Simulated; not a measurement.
# B on Pt(110): change of the work function, part 3 of 4

How does B on the top site change the work function of Pt(110) as the layer fills?

Plane-wave DFT, PBE, built-in PAW (the session's first sound run).

So far, work function, upper face (eV): step 2 (the clean slab) 5.32; step 3 (21 atoms, coverage 0.25 ML, cell 2x2) 5.45.

### Step 4. The covered slab, k-mesh 4×6×1, coverage 0.5 ML

System of this step: BPt10 (B/Pt(110)). The cell holds 22 atoms: 20 Pt and 2 B. Cell: a = 7.840 Å, b = 5.544 Å, c = 25.766 Å, α = 90.0°, β = 90.0°, γ = 90.0°. Vacuum lies along c.

Another coverage, to see how the dipoles act on each other as their distance changes.

Contents of input.yaml:

```yaml
crystal:
  lattice:
    - [7.84, 0.0, 0.0]
    - [0.0, 5.5437171646, 0.0]
    - [0.0, 0.0, 25.7656757069]
  atoms:
    - { symbol: Pt, position: [0.0, 0.0, 0.3493019202] }
    - { symbol: Pt, position: [0.25, 0.25, 0.4030916717] }
    - { symbol: Pt, position: [0.0, 0.0, 0.4583527613] }
    - { symbol: Pt, position: [0.25, 0.25, 0.5176414263] }
    - { symbol: Pt, position: [0.0, 0.0, 0.565313166] }
    - { symbol: Pt, position: [0.0, 0.5, 0.3493019202] }
    - { symbol: Pt, position: [0.25, 0.75, 0.4030916717] }
    - { symbol: Pt, position: [0.0, 0.5, 0.4583527613] }
    - { symbol: Pt, position: [0.25, 0.75, 0.5176414263] }
    - { symbol: Pt, position: [0.0, 0.5, 0.565313166] }
    - { symbol: Pt, position: [0.5, 0.0, 0.3493019202] }
    - { symbol: Pt, position: [0.75, 0.25, 0.4030916717] }
    - { symbol: Pt, position: [0.5, 0.0, 0.4583527613] }
    - { symbol: Pt, position: [0.75, 0.25, 0.5176414263] }
    - { symbol: Pt, position: [0.5, 0.0, 0.565313166] }
    - { symbol: Pt, position: [0.5, 0.5, 0.3493019202] }
    - { symbol: Pt, position: [0.75, 0.75, 0.4030916717] }
    - { symbol: Pt, position: [0.5, 0.5, 0.4583527613] }
    - { symbol: Pt, position: [0.75, 0.75, 0.5176414263] }
    - { symbol: Pt, position: [0.5, 0.5, 0.565313166] }
    - { symbol: B, position: [0.0, 0.0, 0.6506980798] }
    - { symbol: B, position: [0.5, 0.5, 0.6506980798] }
kpoints:
  mp_grid: { grid: [4, 6, 1] }
hamiltonian:
  xc: pbe
scf:
  occupations: { method: fermi_dirac, width: 0.1 }
  convergence: { dr2_threshold: 1.0e-08 }
efield:
  axis: 3
  dipole_correction: true
  ramp_position: 0.97
  ramp_width: 0.06
relax:
  f_tol: 0.02
  max_steps: 60
  constraints: [{ sites: [0, 1, 5, 6, 10, 11, 15, 16] }]
output:
  bader: true
  dos: { projected: true, e_range: [-8, 4] }
  write_potential: true
  write_density: true
  volumetric_format: npy
```

The run is started by

```bash
dft run input.yaml --threads 4 --pin off --max-ram 12288MiB --backend cpu --events-out ev --progress --plain --runs-dir out
```

Numbers of over 12 decimals in the logs are rounded to 6 here.

The program printed:

```text
[...]
Crystal: 22 atoms, lattice volume = 1119.847 Å³
Basis set: ecut = 420 eV, 21871 PW (Γ), exchange–correlation on 108×80×360 points (8 copies of the dense FFT grid, shifted against one another)
Bands: 220, of which v1, the nominal top of the filled ones, is band 183 counted from 1 (182 counted from 0)
Symmetry: 8 space group operations
[...]
k-points: 12 of 24
[...]
SCF iter   1: F=—  HF=-250757.496118 eV  |F-HF|=—  |Δ(HF+E_count)|=         —  Δρ=7.09e-3  dr2=2.42e0  ethr=1.77e-3  p=-0.227 e·Å  D=-3.66e-2 V/Å  ΔV_dip=0.94 eV  dr2_dipole=7.35e-1  V_vac-E_F(+/−)=6.00/5.06 eV  ⟨swp⟩=7.9  Hψ=11059  notcnv=0  defer=113
[...]
SCF iter  13: F=-250757.342407 eV  HF=-250757.342407 eV  |F-HF|=1.82e-8  |Δ(HF+E_count)|=   3.51e-8  Δρ=3.24e-7  dr2=2.52e-9  ethr=2.73e-12  p=-0.033 e·Å  D=-5.38e-3 V/Å  ΔV_dip=0.14 eV  dr2_dipole=2.08e-10  V_vac-E_F(+/−)=5.46/5.32 eV  ⟨swp⟩=18.4  Hψ=19901  notcnv=0
SCF 1 converged in 13 iterations: F = -250757.342407 eV  dr2 = 2.52e-9
[...]
relax step   1: F+E_penalty+E_count = -250757.34240668 eV  Δ(F+E_penalty+E_count) = +0.000e0 eV  max|allowed force component| = 4.010e0 eV/Å  Δτ_max = 0.0000 Å  (13 SCF iters, accepted)
[...]
SCF iter  12: F=-250759.235454 eV  HF=-250759.235454 eV  |F-HF|=2.42e-8  |Δ(HF+E_count)|=   8.62e-8  Δρ=4.85e-7  dr2=6.57e-9  ethr=2.73e-12  p=-0.066 e·Å  D=-1.06e-2 V/Å  ΔV_dip=0.27 eV  dr2_dipole=5.81e-10  V_vac-E_F(+/−)=5.59/5.31 eV  ⟨swp⟩=15.2  Hψ=19109  notcnv=0
SCF 2 converged in 12 iterations: F = -250759.235454 eV  dr2 = 6.57e-9
relax step   2: F+E_penalty+E_count = -250759.23545369 eV  Δ(F+E_penalty+E_count) = -1.893e0 eV  max|allowed force component| = 2.435e-1 eV/Å  Δτ_max = 0.1932 Å  (12 SCF iters, accepted)
[...]
SCF iter  12: F=-250759.231367 eV  HF=-250759.231367 eV  |F-HF|=3.64e-8  |Δ(HF+E_count)|=   1.13e-7  Δρ=6.43e-7  dr2=8.89e-9  ethr=2.73e-12  p=-0.068 e·Å  D=-1.09e-2 V/Å  ΔV_dip=0.28 eV  dr2_dipole=3.19e-13  V_vac-E_F(+/−)=5.56/5.27 eV  ⟨swp⟩=13.5  Hψ=19316  notcnv=0
SCF 3 converged in 12 iterations: F = -250759.231367 eV  dr2 = 8.89e-9
relax step   3: F+E_penalty+E_count = -250759.23136694 eV  Δ(F+E_penalty+E_count) = +4.087e-3 eV  max|allowed force component| = 2.126e-1 eV/Å  Δτ_max = 0.1262 Å  (12 SCF iters, rejected (line search))
[...]
relax step   4: F+E_penalty+E_count = -250759.26083877 eV  Δ(F+E_penalty+E_count) = -2.539e-2 eV  max|allowed force component| = 5.123e-2 eV/Å  Δτ_max = 0.0631 Å  (11 SCF iters, accepted)
SCF iter   1: F=—  HF=-250759.262092 eV  |F-HF|=—  |Δ(HF+E_count)|=         —  Δρ=5.04e-4  dr2=1.80e-3  ethr=5.93e-6  p=-0.067 e·Å  D=-1.08e-2 V/Å  ΔV_dip=0.28 eV  dr2_dipole=1.61e-5  V_vac-E_F(+/−)=5.57/5.29 eV  ⟨swp⟩=2.2  Hψ=4685  notcnv=0  defer=154
[...]
SCF iter   9: F=-250759.261804 eV  HF=-250759.261804 eV  |F-HF|=1.19e-8  |Δ(HF+E_count)|=   3.04e-8  Δρ=3.30e-7  dr2=2.79e-9  ethr=2.73e-12  p=-0.067 e·Å  D=-1.08e-2 V/Å  ΔV_dip=0.28 eV  dr2_dipole=1.34e-10  V_vac-E_F(+/−)=5.57/5.29 eV  ⟨swp⟩=12.0  Hψ=16908  notcnv=0
SCF 5 converged in 9 iterations: F = -250759.261804 eV  dr2 = 2.79e-9
relax step   5: F+E_penalty+E_count = -250759.26180362 eV  Δ(F+E_penalty+E_count) = -9.649e-4 eV  max|allowed force component| = 1.283e-2 eV/Å  Δτ_max = 0.0087 Å  (9 SCF iters, accepted)
[...]
SCF converged after 9 iterations
Free energy (F): -250759.261804 eV
[...]
Internal energy: -250758.162208 eV  (E = F + TS)
E sigma→0 (E₀):  -250758.712006 eV
Entropy (-TS):   -1.099596 eV (-49.982 meV/atom)
Fermi energy:    2.502065 eV
Dipole field:    D = -0.010830 V/Å  (p = -0.067023 e·Å, saw-weighted, corrected)
Work function:   Φ+ = 5.5733 eV   Φ− = 5.2943 eV
[...]
--- Forces (eV/Å), atoms counted from 1 ---
  atom   1  Pt     0.00000000    -0.00000000     0.48782746
  atom   2  Pt     0.00000000     0.00000000    -0.60332000
  atom   3  Pt     0.00000000     0.00000000     0.00428969
  atom   4  Pt    -0.00000000     0.00000000    -0.00622517
  atom   5  Pt    -0.00000000     0.00000000     0.00962968
  atom   6  Pt     0.00000000     0.00000000     0.71902221
  atom   7  Pt     0.00000000    -0.00000000    -0.60332000
  atom   8  Pt     0.00000000    -0.00000000     0.00626308
  atom   9  Pt     0.00000000     0.00000000    -0.00622517
  atom  10  Pt     0.00000000     0.00000000     0.00489850
  atom  11  Pt     0.00000000     0.00000000     0.71902221
  atom  12  Pt     0.00000000     0.00000000    -0.60332000
  atom  13  Pt     0.00000000     0.00000000     0.00626308
  atom  14  Pt    -0.00000000     0.00000000    -0.00622517
  atom  15  Pt     0.00000000     0.00000000     0.00489850
  atom  16  Pt     0.00000000    -0.00000000     0.48782746
  atom  17  Pt     0.00000000     0.00000000    -0.60332000
  atom  18  Pt     0.00000000     0.00000000     0.00428969
  atom  19  Pt     0.00000000     0.00000000    -0.00622517
  atom  20  Pt     0.00000000     0.00000000     0.00962968
  atom  21  B      0.00000000     0.00000000    -0.01283152
  atom  22  B      0.00000000     0.00000000    -0.01283152
  max |Σ_I F_I| component: 1.75e-5 eV/Å
--- Band table (eV; the first three rows and the last of 12) ---
  k-point 0: bands = [... 179 lower, 2.5708, 2.6216, 2.6376, 2.6631, 2.6697, 2.7031, 2.7256, 2.7681, ... 33 higher]
  k-point 1: bands = [... 179 lower, 2.3371, 2.4116, 2.4247, 2.5384, 2.6306, 2.6335, 2.7050, 2.8843, ... 33 higher]
  k-point 2: bands = [... 179 lower, 2.1778, 2.2214, 2.2310, 2.3294, 2.3295, 2.4147, 2.6908, 2.7591, ... 33 higher]
  k-point 11: bands = [... 179 lower, 2.1105, 2.3484, 2.3484, 2.3693, 2.3693, 2.4152, 2.4152, 2.6095, ... 33 higher]
--- Relaxed structure (5 steps of the walk, 4 accepted, 0 SCFs on fresh bases) ---
  F+E_penalty+E_count = -250759.26180362 eV   max|allowed force component| = 1.283e-2 eV/Å
  atoms:
    - { symbol: Pt, position: [0.0, 0.0, 0.349302] }
    - { symbol: Pt, position: [0.25, 0.250000, 0.403092] }
    - { symbol: Pt, position: [0, 0, 0.459466] }
    - { symbol: Pt, position: [0.25, 0.250000, 0.517766] }
    - { symbol: Pt, position: [0, 0, 0.572349] }
    - { symbol: Pt, position: [0.0, 0.500000, 0.349302] }
    - { symbol: Pt, position: [0.25, 0.750000, 0.403092] }
    - { symbol: Pt, position: [0, 0.500000, 0.458998] }
    - { symbol: Pt, position: [0.25, 0.750000, 0.517766] }
    - { symbol: Pt, position: [0, 0.500000, 0.565437] }
    - { symbol: Pt, position: [0.5, 0.0, 0.349302] }
    - { symbol: Pt, position: [0.75, 0.250000, 0.403092] }
    - { symbol: Pt, position: [0.5, 0, 0.458998] }
    - { symbol: Pt, position: [0.75, 0.250000, 0.517766] }
    - { symbol: Pt, position: [0.5, 0.0, 0.565437] }
    - { symbol: Pt, position: [0.5, 0.500000, 0.349302] }
    - { symbol: Pt, position: [0.75, 0.750000, 0.403092] }
    - { symbol: Pt, position: [0.5, 0.500000, 0.459466] }
    - { symbol: Pt, position: [0.75, 0.750000, 0.517766] }
    - { symbol: Pt, position: [0.5, 0.500000, 0.572349] }
    - { symbol: B, position: [0, 0.0, 0.642964] }
    - { symbol: B, position: [0.5, 0.500000, 0.642964] }
--- Bader charges: 22 sites ---
  site symbol  charge [e]  shift [e]
     0     Pt     -0.0420     0.0000
     1     Pt      0.0218     0.0000
     2     Pt     -0.0217     0.0000
     3     Pt     -0.0184     0.0001
     4     Pt     -0.6964     0.0014
     5     Pt     -0.0368     0.0000
     6     Pt      0.0218     0.0000
     7     Pt      0.0304     0.0000
     8     Pt     -0.0184     0.0001
     9     Pt     -0.0033     0.0001
    10     Pt     -0.0368     0.0000
    11     Pt      0.0218     0.0000
    12     Pt      0.0303     0.0000
    13     Pt     -0.0184     0.0001
    14     Pt     -0.0033     0.0001
    15     Pt     -0.0420     0.0000
    16     Pt      0.0218     0.0000
    17     Pt     -0.0217     0.0000
    18     Pt     -0.0184     0.0001
    19     Pt     -0.6964     0.0014
    20      B      0.7630     0.0014
    21      B      0.7630     0.0014
  estimated error of the sums over rays = 5.4e-4 e
```

Elapsed: 11 min, on 4 threads of Arm Neoverse V1, shared host; peak memory 5.9 GiB; 42 min of CPU time.

The steps of the relaxation:

| step | energy less that of the first step (eV) | largest force component (eV/Å) |
| --- | --- | --- |
| 1 | 0.0000 | 4.0098 |
| 2 | -1.8930 | 0.2435 |
| 3 | -1.8890 | 0.2126 |
| 4 | -1.9184 | 0.0512 |
| 5 | -1.9194 | 0.0128 |

Relaxation step 3 was tried and not accepted.

Forces are held to the 8 operations that the run works with; a distortion that breaks them can't arise in this run.

The atoms that moved most (Å):

```csv
atom,dx,dy,dz,length
B21,0.000,0.000,-0.199,0.199
B22,0.000,0.000,-0.199,0.199
Pt5,0.000,0.000,0.181,0.181
Pt20,0.000,0.000,0.181,0.181
Pt18,0.000,0.000,0.029,0.029
Pt3,0.000,0.000,0.029,0.029
Pt8,0.000,0.000,0.017,0.017
Pt13,0.000,0.000,0.017,0.017
```

The relaxed structure:

```
Pt B
1.0
     7.84000    0.00000    0.00000
     0.00000    5.54372    0.00000
     0.00000    0.00000   25.76568
Pt B
20 2
Direct
  0.00000 0.00000 0.34930
  0.25000 0.25000 0.40309
  0.00000 0.00000 0.45947
  0.25000 0.25000 0.51777
  0.00000 0.00000 0.57235
  0.00000 0.50000 0.34930
  0.25000 0.75000 0.40309
  0.00000 0.50000 0.45900
  0.25000 0.75000 0.51777
  0.00000 0.50000 0.56544
  0.50000 0.00000 0.34930
  0.75000 0.25000 0.40309
  0.50000 0.00000 0.45900
  0.75000 0.25000 0.51777
  0.50000 0.00000 0.56544
  0.50000 0.50000 0.34930
  0.75000 0.75000 0.40309
  0.50000 0.50000 0.45947
  0.75000 0.75000 0.51777
  0.50000 0.50000 0.57235
  0.00000 0.00000 0.64296
  0.50000 0.50000 0.64296
```

This step gave:

```
energy at zero smearing        : -250758.7120 eV
work function, upper face      : 5.573 eV
work function, lower face      : 5.294 eV
dipole along the normal        : -0.06702 e·Å
step between the vacuum levels : 0.2790 eV
```

The density of states has structure finer than the step of the table below, so its rows give means over 0.5 eV, whole bins alone (the curve runs from -8 to 1.98 eV). Peaks (eV: height): -4.27: 55.8, -4.18: 66.0, -3.31: 48.7, -3.04: 54.6, -2.89: 60.1, -2.50: 52.7, -1.89: 49.9.

The density of states by energy, zero at the Fermi level; means over each step:

energy (eV), density of states (states/eV a cell) and a bar from the least value:
```
     -7.5        5.0 
     -7.0        6.2 #
     -6.5        9.7 ####
     -6.0       18.6 ###########
     -5.5       25.2 #################
     -5.0       25.1 #################
     -4.5       29.3 #####################
     -4.0       35.0 #########################
     -3.5       31.1 ######################
     -3.0       40.4 ##############################
     -2.5       29.9 #####################
     -2.0       33.6 ########################
     -1.5       31.8 #######################
     -1.0       32.3 #######################
     -0.5       38.0 ############################
      0.0       34.7 #########################
      0.5       11.1 #####
      1.0        7.0 ##
      1.5        7.8 ##
```

Projected DOS per atom over height of the atomic layer and energy from the Fermi level. Layers: Pt4 Pt4 Pt4 Pt4 Pt4 B2 from below.

Ten even steps from '_' (0.03 states/eV) to '@' (2.87 states/eV), each cell a mean:
```
__________::
__________..
....______..
::::::::....
##****====..
@@**==++++::
##++==++==::
**==++====..
%%--++==++..
**======++..
##++**++**..
++++**++##..
==++====++__
++##++****__
::==--++**__
::++==++--__
::==**==--__
..--++--::__
__..::....__
____........
________....
____________
```
Columns: height of the atomic layer (Å) from 9 to 16.6 (not evenly spaced); rows upwards: energy from the Fermi level (eV) from -7.96 to 1.95.

The relaxation took 5 steps and lowered the energy by 1.9 eV; the largest force on the free atoms ends at 0.013 eV/Å.

The covered face has 5.57 eV, +0.25 eV against the clean one; the bare back face has moved by +0.00 eV, a measure of how thin the slab is.

### Step 5. The covered slab, k-mesh 8×11×1, coverage 1 ML

System of this step: BPt5 (B/Pt(110)). The cell holds 6 atoms: 5 Pt and 1 B. Cell: a = 3.920 Å, b = 2.772 Å, c = 25.766 Å, α = 90.0°, β = 90.0°, γ = 90.0°. Vacuum lies along c.

Another coverage, to see how the dipoles act on each other as their distance changes.

input.yaml, the sections that differ from step 4:

```yaml
crystal:
  lattice:
    - [3.92, 0.0, 0.0]
    - [0.0, 2.7718585823, 0.0]
    - [0.0, 0.0, 25.7656757069]
  atoms:
    - { symbol: Pt, position: [0.0, 0.0, 0.3493019202] }
    - { symbol: Pt, position: [0.5, 0.5, 0.4030916717] }
    - { symbol: Pt, position: [0.0, 0.0, 0.4583527613] }
    - { symbol: Pt, position: [0.5, 0.5, 0.5176414263] }
    - { symbol: Pt, position: [0.0, 0.0, 0.565313166] }
    - { symbol: B, position: [0.0, 0.0, 0.6506980798] }
kpoints:
  mp_grid: { grid: [8, 11, 1] }
relax:
  f_tol: 0.02
  max_steps: 60
  constraints: [{ sites: [0, 1] }]
output:
  bader: true
  write_potential: true
  write_density: true
  volumetric_format: npy
# hamiltonian, scf, efield: as in step 4
```

The program printed:

```text
[...]
Crystal: 6 atoms, lattice volume = 279.962 Å³
Basis set: ecut = 420 eV, 5479 PW (Γ), exchange–correlation on 54×40×360 points (8 copies of the dense FFT grid, shifted against one another)
Bands: 56, of which v1, the nominal top of the filled ones, is band 47 counted from 1 (46 counted from 0)
Symmetry: 4 space group operations
[...]
- { symbol: Pt, position: [0.0, 0.0, 0.571796] }
    - { symbol: B, position: [0.0, 0.0, 0.643461] }
--- Bader charges: 6 sites ---
  site symbol  charge [e]  shift [e]
     0     Pt     -0.0398     0.0000
     1     Pt      0.0247     0.0000
     2     Pt     -0.0241     0.0000
     3     Pt     -0.0465     0.0000
     4     Pt     -0.6172     0.0015
     5      B      0.7029     0.0015
  estimated error of the sums over rays = 2.3e-4 e
[key lines of the parts left out:]
SCF converged after 7 iterations
Free energy (F): -62766.933399 eV
Fermi energy:    2.566328 eV
Dipole field:    D = -0.013610 V/Å  (p = -0.021058 e·Å, saw-weighted, corrected)
Work function:   Φ+ = 5.8336 eV   Φ− = 5.4829 eV
```

It took 72 s on 4 threads; peak memory 0.79 GiB; 4.8 min of CPU time.

Step by step:

```
step  energy less that of the first step (eV)  largest force component (eV/Å)
   1                                   0.0000                          3.6217
   2                                  -0.7664                          0.4884
   3                                  -0.7620                          0.4759
   4                                  -0.7749                          0.0475
   5                                  -0.7749                          0.0060
```

Relaxation step 3 was tried and not accepted.

Forces are held to the 4 operations that the run works with; a distortion that breaks them can't arise in this run.

The atoms that moved most (Å):

```
atom     dx     dy      dz  length
  B6  0.000  0.000  -0.186   0.186
 Pt5  0.000  0.000   0.167   0.167
 Pt3  0.000  0.000   0.040   0.040
 Pt4  0.000  0.000   0.010   0.010
```

Final coordinates:

```xyz
6
Lattice="3.9200 0.0000 0.0000 0.0000 2.7719 0.0000 0.0000 0.0000 25.7657" Properties=species:S:1:pos:R:3
Pt    0.0000    0.0000    9.0000
Pt    1.9600    1.3859   10.3859
Pt    0.0000    0.0000   11.8502
Pt    1.9600    1.3859   13.3476
Pt    0.0000    0.0000   14.7327
B     0.0000    0.0000   16.5792
```

Running mean over 1.386 Å of the planar mean; the ramp of the sawtooth is left out. Table of electron's electrostatic potential energy less the Fermi level by z:

```
z (Å)  electron's electrostatic potential energy less the Fermi level (eV)
    4                                                                 5.48
    5                                                                 5.48
    6                                                                 5.46
    7                                                                 5.17
    8                                                                0.399
    9                                                                -10.2
   10                                                                -11.7
   11                                                                -11.1
   12                                                                -11.1
   13                                                                -11.1
   14                                                                -12.1
   15                                                                -8.54
   16                                                                -1.02
   17                                                                0.139
   18                                                                 5.11
   19                                                                 5.79
   20                                                                 5.83
   21                                                                 5.83
   22                                                                 5.83
```

The relaxation took 5 steps and lowered the energy by 0.77 eV; the largest force on the free atoms ends at 0.0060 eV/Å.

The covered face has 5.83 eV, +0.51 eV against the clean one; the bare back face has moved by +0.19 eV, a measure of how thin the slab is.

### Step 6. Work function against coverage

This step: plane-wave DFT, PBE, built-in PAW; work function against coverage.

The runs are now put side by side.

This step gave:

```
work function of the clean face     : 5.323 eV
largest change of the work function : 0.5107 eV
```

Table of work function of the covered face by coverage:

```
coverage (adsorbates/nm²)  work function of the covered face (eV)
                     0.00                                    5.32
                     2.30                                    5.45
                     4.60                                    5.57
                     9.20                                    5.83
```

The dipole per adsorbate comes from the change of the cell's dipole. Coverage, by row:

```csv
coverage (1/nm²),coverage (ML),work function (eV),change (eV),"dipole per adsorbate, positive end outwards (debye)",mean height of the added atoms over the highest substrate atom (Å)
2.301,0.25,5.452,0.1295,-0.161,1.815
4.602,0.5,5.573,0.2505,-0.144,1.819
9.203,1,5.834,0.5107,-0.093,1.847
```

[end of part 3 of 4]

[Logs are printed without paths, hosts, clocks, repeated set-up lines and the standing remarks that a program may print on its own settings, such as how far it seeks lower states.]

[Hosts, paths, dates, database ids (printed as entryN), source tags and the programs' standing remarks are cut or masked in the printed files.]

[Maps of the electrostatic potential energy from the program leave out the sawtooth potential of an applied field or a dipole correction, so their vacuum need not be flat; planar profiles and work functions include it.]

[The density of states shown here was stored with 400 of the rows of the run's finer table, so its peaks can read low, often by over a quarter, or be missed, and its means over a window can be off by a tenth or more.]
